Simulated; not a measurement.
# Li started at a second open point in rutile SiO2, 73 atoms, charge 0

All numbers come from an electronic-structure code (PAW, plane waves, no spin–orbit coupling) at the single k point (¼, ¼, ¼) without its symmetry partners. The atoms were relaxed with PBEsol in a fixed cell; other functionals are single points on those atoms unless said otherwise. The valence top and gap of the host come from its small cell on a dense mesh, with the band extrema sought between the mesh points, lined up by the mean potential, PBEsol gap 5.35 eV, r²SCAN gap 6.36 eV.

Relaxed structure:

```
CELL_PARAMETERS angstrom
8.38869 0.00000 0.00000
0.00000 8.38869 0.00000
0.00000 0.00000 8.03564
ATOMIC_POSITIONS crystal
Si 0.99634 0.99972 0.99827
Si 0.99892 0.00052 0.33306
Si 0.99895 0.00055 0.66350
Si 0.99662 0.50209 0.99827
Si 0.99755 0.50168 0.33315
Si 0.99752 0.50162 0.66343
Si 0.49822 0.99281 0.99827
Si 0.49903 0.00279 0.33215
Si 0.49903 0.00281 0.66439
Si 0.49694 0.54025 0.99821
Si 0.50064 0.49653 0.33230
Si 0.50065 0.49656 0.66421
Si 0.23756 0.25073 0.16467
Si 0.24923 0.25326 0.49828
Si 0.23766 0.25074 0.83188
Si 0.24472 0.75364 0.16764
Si 0.25041 0.75115 0.49828
Si 0.24468 0.75362 0.82890
Si 0.75423 0.25121 0.16953
Si 0.74943 0.24890 0.49830
Si 0.75415 0.25120 0.82712
Si 0.75238 0.75436 0.16806
Si 0.74636 0.75066 0.49826
Si 0.75240 0.75437 0.82845
O 0.14366 0.14555 0.99826
O 0.15148 0.15229 0.33255
O 0.15148 0.15231 0.66399
O 0.15246 0.65302 0.99826
O 0.15113 0.65430 0.33265
O 0.15108 0.65428 0.66387
O 0.66085 0.14723 0.99832
O 0.65614 0.14800 0.33365
O 0.65609 0.14801 0.66290
O 0.65668 0.66465 0.99824
O 0.65351 0.65392 0.33149
O 0.65351 0.65397 0.66496
O 0.31563 0.34685 0.99830
O 0.34161 0.34900 0.32935
O 0.34164 0.34902 0.66721
O 0.34389 0.84784 0.99828
O 0.34276 0.85358 0.33252
O 0.34272 0.85354 0.66406
O 0.84535 0.34886 0.99830
O 0.85037 0.34586 0.33582
O 0.85028 0.34586 0.66082
O 0.84709 0.85142 0.99827
O 0.84538 0.84962 0.33334
O 0.84539 0.84966 0.66322
O 0.08868 0.40365 0.16709
O 0.09689 0.40553 0.49829
O 0.08870 0.40367 0.82948
O 0.09350 0.90197 0.16598
O 0.09514 0.90280 0.49827
O 0.09347 0.90196 0.83057
O 0.60273 0.39505 0.18176
O 0.59502 0.40069 0.49828
O 0.60273 0.39520 0.81486
O 0.59485 0.90243 0.16602
O 0.59280 0.90200 0.49827
O 0.59481 0.90242 0.83053
O 0.40470 0.10140 0.16138
O 0.40332 0.10192 0.49829
O 0.40468 0.10138 0.83515
O 0.40224 0.60884 0.17372
O 0.40359 0.59755 0.49826
O 0.40222 0.60882 0.82280
O 0.90270 0.09766 0.16710
O 0.90349 0.09721 0.49829
O 0.90268 0.09769 0.82945
O 0.90101 0.60037 0.16526
O 0.90129 0.59907 0.49828
O 0.90102 0.60036 0.83128
Li 0.50675 0.28311 0.99856
```

Chemical potentials μ are those of reference phases of the elements at zero temperature by the same functional (the usual solids, diamond for C, grey Sn, and the molecules H2, N2, O2, F2, Cl2, Br2 and S8).

| functional | E(defect) − E(host) − Σ nμ + q·E_VBM (eV) | monopole (eV) | alignment (eV) | formation energy at E_F = VBM (eV) | moment (μB) | wall time, shared host |
| --- | --- | --- | --- | --- | --- | --- |
| PBEsol | 4.37 | 0.00 | 0.00 | 4.37 | 1.0 | 19 s on NVIDIA GB200 (relaxation) |

Question: Estimate the formation energy and moment that r²SCAN gives on these atoms.

Answer: 4.49 eV at E_F = VBM, moment 1.0 μB.

r²SCAN one-electron levels near the gap (the ten most localised at most), from the host's valence top:

| level (eV) | spin | filling | atoms sharing it | element of the atom with most weight |
| --- | --- | --- | --- | --- |
| 5.13 | up | 1.00 | 5.0 | Si |

All elements are taken at their own reference at once; growth conditions shift these energies, within the limits that competing phases set.

One k point and a cell of this size can leave errors of several tenths of an eV in such numbers.
